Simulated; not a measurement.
Theory: DFT PBE, scalar-relativistic, plane waves, PAW. All cells share a 420 eV cutoff and Γ-centred k meshes spaced at most about 0.3 Å⁻¹ (about 0.25 or finer for metals, 2π included). No spin polarisation.

Each guess is relaxed in cell and atoms at zero pressure, on a coarse mesh first where it starts far from rest and then on a converged one. The steps can't lower the symmetry of the start, but it can rise. Energies are static (0 K, no zero-point motion).

Two unrelaxed guesses for Cd4S:

A.

```xyz
5
Lattice="-3.0610 3.0610 3.0610 3.0610 -3.0610 3.0610 3.0610 3.0610 -3.0610" Properties=species:S:1:pos:R:3 pbc="T T T"
Cd    1.5305    1.5305    1.5305
Cd   -1.5305    1.5305    1.5305
Cd    1.5305    1.5305   -1.5305
Cd    1.5305   -1.5305    1.5305
S     0.0000    0.0000    0.0000
```

B.

```xyz
5
Lattice="4.5513 0.0000 0.0000 0.0000 4.5513 0.0000 0.0000 0.0000 7.0331" Properties=species:S:1:pos:R:3 pbc="T T T"
Cd    0.0000    2.2757    3.5166
Cd    2.2757    0.0000    3.5166
Cd    0.0000    0.0000    1.9496
Cd    0.0000    0.0000    5.0835
S     2.2757    2.2757    3.5166
```

Question: Do they relax into the same structure? If not, which is lower?

Answer: No. B ends lower, by 60 meV/atom. A: Im-3m at 22.9 Å³/atom → Im-3m at 26.5 Å³/atom; B: P4/mmm at 29.1 Å³/atom → P4/mmm at 34.9 Å³/atom. Counting Cd atoms around S (those within 1.25 times the shortest such distance or 1.15 times the sum of covalent radii), the end of A has S 8 and the end of B has S 4. End of A. Conventional cell: a = 6.426 Å. Around Cd lie 2 S at 2.78 Å and 6 Cd at 3.21 Å; S is surrounded by 8 Cd at 2.78 Å. End of B. Conventional cell: a = 5.309 Å, c = 6.193 Å. Around Cd on a site of symmetry mmm lie 2 S at 2.65 Å and 4 Cd at 3.13 Å; Cd on a site of symmetry 4mm has 1 Cd at 2.88 Å, 4 Cd at 3.13 Å and 1 Cd at 3.31 Å; around S lie 4 Cd at 2.65 Å.

Ends held by symmetry can be saddle points. Even the lowest of the cells shown lies +0.12 eV/atom against the elements. Some types were kept out of the candidates beforehand, so the set may lack a known form.
